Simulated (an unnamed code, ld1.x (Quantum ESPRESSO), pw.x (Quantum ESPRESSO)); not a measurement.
# From atom to crystal: PAW potential for Os

Os (Z = 76), PAW, made with ld1.x (Quantum ESPRESSO) 7.5 (PBE, scalar-relativistic). Core [Kr] 4d10 4f14, reference 5s2 5p6 5d6 6s2 6p0. Waves: 5s (bound): rcut 1.40, rcutus 1.50 bohr; 6s (bound): rcut 1.40, rcutus 1.50 bohr; 5p (bound): rcut 1.95, rcutus 2.35 bohr; 6p (bound, empty): rcut 1.95, rcutus 2.35 bohr; 5d (bound): rcut 1.30, rcutus 1.65 bohr; 5d channel at 4.85 Ry: rcut 1.30, rcutus 1.65 bohr. Local part: all-electron potential smoothed inside 1.85 bohr (lloc = -1). Core correction: Bessel-smoothed model core inside 1.45 bohr. Augmentation charge: PSQ, inside the norm-conserving radii.

Crystal test: fcc Os in pw.x 7.5, no spin, 15³ k-points, Fermi–Dirac smearing 0.01 Ry, cutoffs 75/600 Ry. The lattice is a test structure that the element need not adopt, and mesh and smearing are coarse.

pw.x input:

```
&control
  calculation='scf', prefix='x', pseudo_dir='./', outdir='./tmp', tstress=.true., disk_io='none'
/
&system
  ibrav=0, nat=1, ntyp=1, ecutwfc=75, ecutrho=600, nbnd=16,
  occupations='smearing', smearing='fd', degauss=0.01
/
&electrons
  conv_thr=1e-09, mixing_beta=0.4, electron_maxstep=70
/
ATOMIC_SPECIES
Os 1.0 Os.UPF
CELL_PARAMETERS angstrom
  0.00000000 1.92753083 1.92753083
  1.92753083 0.00000000 1.92753083
  1.92753083 1.92753083 0.00000000
ATOMIC_POSITIONS crystal
Os 0.0000 0.0000 0.0000
K_POINTS automatic
15 15 15 0 0 0
```

```bash
pw.x < Os.scf.in > Os.scf.out
```

Problem. How does the run end?

Solution. Failed (cdiaghg: S matrix not positive definite). The atomic test gives a lowest overlap eigenvalue of -0.47 in the s channel. The ghost test of this file was not conclusive. Its overlap operator is not positive definite. Atomic configuration tests: 1 of 7 tests not solved or not reliable. The logarithmic derivative shows an extra or strongly shifted pseudo pole above the reference energy (s near 0.54 Ry). The log shows:

```
Message from routine setup:
     using ibrav=0 with symmetry is DISCOURAGED, use correct ibrav instead
     lattice parameter (alat)  =       5.1513  a.u.
     unit-cell volume          =      96.6564 (a.u.)^3
     number of electrons       =        16.00
     number of Kohn-Sham states=           16
     kinetic-energy cutoff     =      75.0000  Ry
     charge density cutoff     =     600.0000  Ry
     scf convergence threshold =      1.0E-09
     Exchange-correlation= SLA  PW   PBX  PBC
     number of k points=   120  Fermi-Dirac smearing, width (Ry)=  0.0100
     iteration #  1     ecut=    75.00 Ry     beta= 0.40
     Error in routine cdiaghg (49):
     S matrix not positive definite
```
